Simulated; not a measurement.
## ScGe2: reading a single point

```
CELL_PARAMETERS angstrom
1.83184 3.25382 -0.01963
-1.85184 3.26536 -0.05123
0.03342 -0.04326 3.90494
ATOMIC_POSITIONS crystal
Sc 0.97002 0.00383 0.00037
Ge 0.33225 0.36057 0.49062
Ge 0.61230 0.71500 0.50094
```

Level: r2SCAN, no spin polarisation; 500 eV; 6×6×5 Γ-centred mesh; tetrahedron occupations; fixed geometry.

(1) Where is the largest force?

(2) Is there a gap?

(3) What do density and ELF say about some of the short contacts?

(4) How is the charge shared?

(5) Is the cell too large or too small?

Origin: a known structure type with other elements, at an estimated volume, so it need not be a known compound. Caveats: empty levels are not fully converged; the k mesh is coarse if the cell is a metal; atoms or cell far from equilibrium; forces and stress under tetrahedra may miss the slope of the energy.

## Answers

(1) The largest is on Ge2: 3.23 eV/Å, components (-2.55, -1.97, -0.14). It makes 124° with the line to a nearest neighbour, Ge3 at 2.07 Å.

(2) It is a metal, with about 1.9 states/eV a cell as the mean within 0.25 eV of the Fermi level, mostly Sc d (49 %), Ge p (29 %) and Ge s (14 %).

(3) Ge–Ge at 2.07 Å: least valence density 0.79 e/Å³ and ELF 0.56 there. Sc–Ge at 2.79 Å: least valence density 0.21 e/Å³ and ELF 0.14 there. Both are smooth PAW fields, read partly inside the augmentation spheres.

(4) Bader charges in e: Sc +1.41, Ge -0.71. In the mean Sc gives up most and Ge takes most.

(5) The pressure is 37.6 GPa (compression positive), so with the atoms held at these fractions the cell would first expand; the forces are large, so a full relaxation may end otherwise. The principal stresses 7.0, 36.5, 69.2 GPa differ, so its shape would change too.

Timing: the run behind this (3 atoms in its input) took 86 s (wall time) on one thread (processor not recorded). The program was a development build.
